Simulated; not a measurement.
Computed with DFT PBE, scalar-relativistic, plane waves, PAW. Cutoff 420 eV, Γ-centred meshes of about 0.25 Å⁻¹ or finer for metals and 0.3 Å⁻¹ for insulators (2π included), Gaussian smearing. No spin polarisation.

All energies are static (0 K, no zero-point motion).

Two forms of MgCd2S3 were relaxed alike.

A.

```cif
data_structure
_symmetry_space_group_name_H-M 'Imm2'
_symmetry_Int_Tables_number 44
_cell_length_a 4.1412
_cell_length_b 12.4025
_cell_length_c 5.8379
_cell_angle_alpha 90.000
_cell_angle_beta 90.000
_cell_angle_gamma 90.000
_cell_volume 299.84
loop_
_atom_site_label
_atom_site_type_symbol
_atom_site_symmetry_multiplicity
_atom_site_Wyckoff_symbol
_atom_site_fract_x
_atom_site_fract_y
_atom_site_fract_z
_atom_site_occupancy
Mg1 Mg 2 a 0.00000 0.00000 0.99803 1
Cd1 Cd 4 d 0.50000 0.16523 0.50078 1
S1 S 2 b 0.50000 0.00000 0.76562 1
S2 S 4 d 0.50000 0.33790 0.74240 1
```

B.

```cif
data_structure
_symmetry_space_group_name_H-M 'Cmc2_1'
_symmetry_Int_Tables_number 36
_cell_length_a 12.4252
_cell_length_b 7.1722
_cell_length_c 6.7307
_cell_angle_alpha 90.000
_cell_angle_beta 90.000
_cell_angle_gamma 90.000
_cell_volume 599.81
loop_
_atom_site_label
_atom_site_type_symbol
_atom_site_symmetry_multiplicity
_atom_site_Wyckoff_symbol
_atom_site_fract_x
_atom_site_fract_y
_atom_site_fract_z
_atom_site_occupancy
Mg1 Mg 4 a 0.00000 0.83554 0.50048 1
Cd1 Cd 8 b 0.83484 0.33120 0.50123 1
S1 S 8 b 0.83817 0.32899 0.11933 1
S2 S 4 a 0.00000 0.84402 0.13340 1
```

Question: Which would you expect to be lower, and how large is the difference?

Answer: B is lower, by 3 meV/atom. A has Mg and Cd ordered on zinc blende sites, space group Imm2 (No. 44), 25.0 Å³/atom and a gap of 1.69 eV on its mesh; B has Mg and Cd ordered on wurtzite sites, space group Cmc2_1 (No. 36), 25.0 Å³/atom and a gap of 1.83 eV. In A, Mg has 4 S at 2.47–2.48 Å; Cd is surrounded by 4 S at 2.56–2.57 Å; S on a site of symmetry mm2 is surrounded by 2 Mg at 2.48 Å and 2 Cd at 2.57 Å; 1 more site not described. In B, around Mg lie 4 S at 2.46–2.47 Å; Cd is surrounded by 4 S at 2.56–2.57 Å; around S on a site of symmetry 1 lie 1 Mg at 2.46 Å and 3 Cd at 2.56–2.57 Å; 1 more site not described. Both come from trial cells of a structure search.

Kohn–Sham gaps at this level usually fall short of measured ones. With atoms moved at random, A and B came back.

Run times: of two of the runs behind this (PBE cell relaxation; inputs of 6 to 12 atoms), the shorter took 5.1 min of wall time and the longer 8.2 min, on one thread of AMD EPYC (Zen 3). Launch command: `dft run input.yaml --threads 1 --pin off --max-ram 2560MiB --backend cpu --events-out ev --progress --plain --runs-dir out`. The hosts were shared with other jobs. The program was a development build.
